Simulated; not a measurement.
Theory: DFT PBE, scalar-relativistic, plane waves, PAW. Settings: cutoff 420 eV, Γ-centred meshes spaced at most about 0.3 Å⁻¹, and about 0.25 Å⁻¹ or finer for metals (2π included), Gaussian smearing. No spin polarisation in the final relaxations.

Temperature and zero-point effects are left out.

Compare these two cells of ZnCd2O3, each relaxed at this level.

A. Space group I4/mmm (No. 139), tetragonal, a = 3.308 Å, c = 13.747 Å. Zn is surrounded by 2 O at 2.15 Å and 4 O at 2.34 Å; Cd is surrounded by 6 O at 2.26–2.47 Å; O on a site of symmetry 4mm is surrounded by 1 Zn at 2.15 Å and 5 Cd at 2.34–2.47 Å; around O on a site of symmetry 4/mmm lie 2 Cd at 2.26 Å and 4 Zn at 2.34 Å.

B. Space group P-3m1 (No. 164), trigonal, a = 3.259 Å, c = 8.067 Å. Zn is surrounded by 6 O at 2.21 Å; Cd is surrounded by 6 O at 2.36–2.37 Å; O on a site of symmetry 3m is surrounded by 3 Zn at 2.21 Å and 3 Cd at 2.37 Å; around O on a site of symmetry -3m lie 6 Cd at 2.36 Å.

Task: Which would you expect to be lower, and how large is the difference?

Result: B is lower, by 25 meV/atom. A has Zn and Cd ordered on rock salt sites, space group I4/mmm (No. 139), 12.5 Å³/atom and no gap on its mesh; B has Zn and Cd ordered on rock salt sites, space group P-3m1 (No. 164), 12.4 Å³/atom and no gap. Both come from invented guesses.

The zero gap of I4/mmm, P-3m1 may come from the functional, which often closes small gaps. Cells relaxed within their symmetry can be saddle points.

Of two of the runs behind this (PBE cell relaxation; inputs of 6 atoms), the shorter took 50 s of wall time and the longer 2.5 min, on one thread of Intel Xeon Platinum 8259CL (Skylake/Cascade Lake). Launch command: `dft run input.yaml --threads 1 --pin off --max-ram 2560MiB --backend cpu --events-out ev --progress --plain --runs-dir out`. The hosts were shared with other jobs. The program was a development build.
